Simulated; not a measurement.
Computed with an electronic-structure code, DFT PBE, scalar-relativistic, plane waves, PAW. Settings: cutoff 420 eV, Γ-centred meshes spaced at most about 0.3 Å⁻¹, and about 0.25 Å⁻¹ or finer for metals (2π included), Gaussian smearing. No spin polarisation in the final relaxations.

Temperature and zero-point effects are left out.

Two forms of BeAs were relaxed alike.

A.

```cif
data_structure
_symmetry_space_group_name_H-M 'Pmmn:1'
_symmetry_Int_Tables_number 59
_cell_length_a 2.8521
_cell_length_b 3.6095
_cell_length_c 7.5565
_cell_angle_alpha 90.000
_cell_angle_beta 90.000
_cell_angle_gamma 90.000
_cell_volume 77.79
loop_
_atom_site_label
_atom_site_type_symbol
_atom_site_symmetry_multiplicity
_atom_site_Wyckoff_symbol
_atom_site_fract_x
_atom_site_fract_y
_atom_site_fract_z
_atom_site_occupancy
Be1 Be 2 a 0.00000 0.00000 0.97052 1
As1 As 2 b 0.50000 0.00000 0.22233 1
```

B.

```cif
data_structure
_symmetry_space_group_name_H-M 'P4/nmm:1'
_symmetry_Int_Tables_number 129
_cell_length_a 3.2282
_cell_length_b 3.2282
_cell_length_c 7.5754
_cell_angle_alpha 90.000
_cell_angle_beta 90.000
_cell_angle_gamma 90.000
_cell_volume 78.94
loop_
_atom_site_label
_atom_site_type_symbol
_atom_site_symmetry_multiplicity
_atom_site_Wyckoff_symbol
_atom_site_fract_x
_atom_site_fract_y
_atom_site_fract_z
_atom_site_occupancy
Be1 Be 2 a 0.00000 0.00000 0.00000 1
As1 As 2 c 0.00000 0.50000 0.22089 1
```

**Question.** Which is lower in energy, and by how much?

**Answer.** A is lower, by 36 meV/atom. A has space group Pmmn (No. 59), 19.4 Å³/atom and no gap on its mesh; B has space group P4/nmm (No. 129), 19.7 Å³/atom and no gap. In A, Be is surrounded by 4 As at 2.32–2.38 Å, 4 Be at 2.34 Å and 2 Be at 2.85 Å; As has 4 Be at 2.32–2.38 Å and 2 As at 2.85 Å. In B, Be has 4 Be at 2.28 Å and 4 As at 2.32 Å; As has 4 Be at 2.32 Å. Both come from invented guesses.

No dispersion correction is applied, so the spacing and binding between layers, chains or molecules are poorly described (Pmmn, P4/nmm), and this can change margins and order among such cells. Cells relaxed within their symmetry can be saddle points. The Pmmn cell of BeAs came from shaking the P4/nmm one.

Of two of the runs behind this (PBE cell relaxation; inputs of 4 atoms), the shorter took 27 s of wall time and the longer 2.4 min, on one thread of Arm Neoverse V2. Launch command: `dft run input.yaml --threads 1 --pin off --max-ram 3072MiB --backend cpu --events-out ev --progress --plain --runs-dir out`. The hosts were shared with other jobs. The program was a development build.
